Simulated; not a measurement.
Input

```yaml
crystal:
  lattice:
    - [-1.8044316261, 1.8044316261, 1.8044316261]
    - [1.8044316261, -1.8044316261, 1.8044316261]
    - [1.8044316261, 1.8044316261, -1.8044316261]
  atoms:
    - { symbol: Mg, position: [0.0, 0.0, 0.0] }
hamiltonian:
  xc: blyp
  pseudopotentials:
    kind: paw
    paw:
      Mg: "pseudopotentials/Mg.paw"
basis:
  ecutwfc: 420
  fft_grid_basis: typed
kpoints:
  mp_grid: { grid: [14, 14, 14], shift: [0, 0, 0] }
magnetization:
  spin_polarized: false
scf:
  occupations: { method: fermi_dirac, width: 0.1 }
  lower_state_search: "off"
output:
  stress: true
```

Terminal output

```
Engine: dft, x86_64-unknown-linux-gnu
Pseudopotentials: kind: paw
Pseudopotential: Mg, paw, valence charge 10, recommended cutoff 420 eV (normal) 
Functional definition: BLYP
  parameter beta = 0.0042
  parameter a = 0.04918
  parameter b = 0.132
  parameter c = 0.2533
  parameter d = 0.349
  exchange = b88_x(beta = beta)
  correlation = lyp_c(a = a, b = b, c = c, d = d)
Crystal: 1 atoms, lattice volume = 23.501 Å³
Basis set: ecut = 420 eV, 459 PW (Γ), exchange–correlation on 48×48×48 points (8 copies of the dense FFT grid, shifted against one another)
Bands: 9, of which v1, the nominal top of the filled ones, is band 5 counted from 1 (4 counted from 0)
Symmetry: 48 space group operations
Space group: Im-3m (ITA 229), of the structure as read, at distance tolerance 2.9e-5 Å
k-points: 104 of 2744
Non-local potential: Mg, projectors of the file, l = 0: 3, l = 1: 2, l = 2: 1
PAW form: soft (Blöchl's): semilocal exchange-correlation on the pseudo side does not see the compensation charge
PAW frozen core: Mg, regenerated for the run's functional, and the local potential with it (the file was generated under x = pbe(κ = 0.804, μ = 0.2195149727645171), c = pbe(β = 0.06672455060314922))
PAW one-centre angular grid: Mg, 110 points (default); XC on 64 Gauss nodes
Initial density: superposition of atomic densities (neutral atoms: chi_scale 0, normalization atom), corrected by the library's trained network
Initial wavefunctions: pseudopotential atomic-orbital guess
Functional: x = b88, c = lyp
SCF iter   1: F=—  HF=-1926.737533 eV  |F-HF|=—  |Δ(HF+E_count)|=         —  Δρ=2.66e-3  dr2=1.79e-3  ethr=1.77e-3  ⟨swp⟩=5.8  Hψ=6643  notcnv=0
SCF iter   2: F=—  HF=-1926.737946 eV  |F-HF|=—  |Δ(HF+E_count)|=   4.13e-4  Δρ=1.49e-3  dr2=4.97e-4  ethr=1.79e-5  ⟨swp⟩=1.6  Hψ=1831  notcnv=0
SCF iter   3: F=—  HF=-1926.738138 eV  |F-HF|=—  |Δ(HF+E_count)|=   1.92e-4  Δρ=3.08e-4  dr2=6.87e-6  ethr=4.97e-6  ⟨swp⟩=2.8  Hψ=1453  notcnv=0
SCF iter   4: F=—  HF=-1926.738128 eV  |F-HF|=—  |Δ(HF+E_count)|=   1.07e-5  Δρ=1.06e-4  dr2=7.50e-7  ethr=6.87e-8  ⟨swp⟩=2.0  Hψ=1351  notcnv=0
SCF iter   5: F=—  HF=-1926.738127 eV  |F-HF|=—  |Δ(HF+E_count)|=   1.04e-7  Δρ=3.58e-5  dr2=1.04e-7  ethr=7.50e-9  ⟨swp⟩=2.0  Hψ=1463  notcnv=0
SCF iter   6: F=-1926.738127 eV  HF=-1926.738127 eV  |F-HF|=5.43e-9  |Δ(HF+E_count)|=   8.09e-8  Δρ=6.20e-6  dr2=3.08e-9  ethr=1.00e-9  ⟨swp⟩=3.9  Hψ=2510  notcnv=0
SCF 1 converged in 6 iterations: F = -1926.738127 eV  dr2 = 3.08e-9
SCF converged after 6 iterations
Free energy (F): -1926.738127 eV
Harris-Foulkes:  -1926.738127 eV  (|F-HF|=5.43e-9)
Internal energy: -1926.724241 eV  (E = F + TS)
E sigma→0 (E₀):  -1926.731184 eV
Entropy (-TS):   -0.013886 eV (-13.886 meV/atom)
Fermi energy:    5.932453 eV
--- Per-component energies (eV) ---
  E_band       = -358.424510
  E_kinetic    = 74.882302
  E_local      = -1626.475184  (includes V_loc(G=0)·N_el)
  E_nonlocal   = 92.254496
  E_hartree    = 582.824532
  E_xc         = -27.483676
  E_vxc        = -35.594417  (∫ρ·V_xc dr)
  E_paw        = -296.687706  (= ΣΔE_a)
  E_vpaw       = -29.142892  (= ΣTr[D̂ρ^β])
  E_aug_tail   = 0.000002  (compensation charges beyond the density's cutoff)
  E_ewald      = -726.041247
  E_core_change = 0.002240  (= ΣΔE_core)
  E_smearing   = -0.013886  (= −TS)
  E_closure    = -0.000000  (closes the sum)
  Σ components = -1926.738127   (vs F -1926.738127, Δ=0.00e0)
--- Stress (GPa, compression-positive) ---
       -0.005184       0.000000      -0.000000
        0.000000      -0.005184      -0.000000
        0.000000      -0.000000      -0.005184
  P = ⅓ Tr σ = -0.0052 GPa (-0.052 kbar)
```

Timing: the BLYP equation of state behind this took 1.1 s of wall time on 2 threads of Intel Xeon Platinum 8259CL (Skylake/Cascade Lake). The host was shared, so the time is rough. The program was a development build.
